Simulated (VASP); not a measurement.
## Results of a VASP single-point calculation on BaO (strained rocksalt)

POSCAR

```
Ba O
 1.0000000000000000
     0.1362055586000000    2.7972705328999998    2.7972705328999998
     2.7972705328999998    0.1362055586000000    2.7972705328999998
     2.7972705328999998    2.7972705328999998    0.1362055586000000
 Ba  O
   1   1
Cartesian
  0.0000000000000000  0.0000000000000000  0.0000000000000000
  2.8653733122000005  2.8653733122000005  2.8653733122000005
```

```json
{
  "gap between bands v and c": "1.81 eV",
  "least direct gap": "1.81 eV"
}
```

Band v is the last that the valence electrons fill when counted band by band, and c is the next. Levels in eV from the top of v:

```csv
point,v−1,v,c,c+1
Γ,-0.41,-0.41,3.62,4.25
X,-0.20,0.00,1.81,6.09
K,-0.77,-0.17,3.15,6.87
L,-1.46,-1.46,4.79,6.93
W,-0.26,-0.20,4.48,4.74
```

Question: Which of these levels of theory gave these results?
A. r²SCAN
B. PBE0
C. PBEsol
D. HSE06
E. PBE
F. LDA
G. PBE with spin–orbit coupling

Answer: E.

The INCAR was:

```
GGA = PE
LREAL = .FALSE.
EDIFF = 1E-7
ENCUT = 520
PREC = Accurate
LCHARG = .FALSE.
LWAVE = .FALSE.
LASPH = .TRUE.
NSW = 0
SIGMA = 0.02
IBRION = -1
ISIF = 2
ISMEAR = -1
NBANDS = 15
NELM = 120
```

Run time: the PBE single point behind this (2 atoms in its input) took 37 s on one MPI rank of Intel Xeon Platinum 8488C. Launch command: `mpirun -np 1 vasp_std`. The host was shared, so the time is rough.
